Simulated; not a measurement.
Computed with an electronic-structure code, DFT PBE, scalar-relativistic, plane waves, PAW. All cells share a 420 eV cutoff and Γ-centred k meshes spaced at most about 0.3 Å⁻¹ (about 0.25 or finer for metals, 2π included). No spin polarisation.

Each guess is relaxed in cell and atoms at zero pressure, on a coarse mesh first where it starts far from rest and then on a converged one. The steps can't lower the symmetry of the start, but it can rise. Energies are static (0 K, no zero-point motion).

Two unrelaxed guesses for SiAs4:

A.

```xyz
5
Lattice="4.8356 0.0000 0.0000 0.0000 4.8356 0.0000 0.0000 0.0000 4.8356" Properties=species:S:1:pos:R:3 pbc="T T T"
Si    2.4178    2.4178    2.4178
As    0.0000    0.0000    0.0000
As    2.4178    2.4178    0.0000
As    2.4178    0.0000    2.4178
As    0.0000    2.4178    2.4178
```

B.

```xyz
5
Lattice="-3.2897 3.2897 3.2897 3.2897 -3.2897 3.2897 3.2897 3.2897 -3.2897" Properties=species:S:1:pos:R:3 pbc="T T T"
Si    0.0000    0.0000    0.0000
As    1.1317    1.1317    1.1317
As   -2.1581    2.1581    2.1581
As    2.1581    2.1581   -2.1581
As    2.1581   -2.1581    2.1581
```

Problem. Which guess leads to the lower structure, and by how much?

Solution. B ends lower, by 295 meV/atom. A: Pm-3m at 22.6 Å³/atom → Pm-3m at 21.4 Å³/atom; B: I-43m at 28.5 Å³/atom → Im-3m at 21.4 Å³/atom. Counting As atoms around Si (those within 1.25 times the shortest such distance or 1.15 times the sum of covalent radii, 1.27 where that leaves under three), the end of A has Si 6 and the end of B has Si 8. End of A. Conventional cell: a = 4.745 Å. Around Si lie 6 As at 2.37 Å; As on a site of symmetry m-3m is surrounded by 12 As at 3.36 Å (long against the sum of covalent radii); As on a site of symmetry 4/mmm is surrounded by 2 Si at 2.37 Å and 12 As at 3.36 Å. End of B. Conventional cell: a = 5.981 Å. Around Si lie 8 As at 2.59 Å; As has 2 Si at 2.59 Å and 6 As at 2.99 Å.

Ends held by symmetry can be saddle points. Neither end is the lowest form computed: that has space group P-3m1 (No. 164) and lies 240 meV/atom below the better end. Even the lowest of the cells shown lies +0.46 eV/atom against the elements. Some types were kept out of the candidates beforehand, so the set may lack a known form.
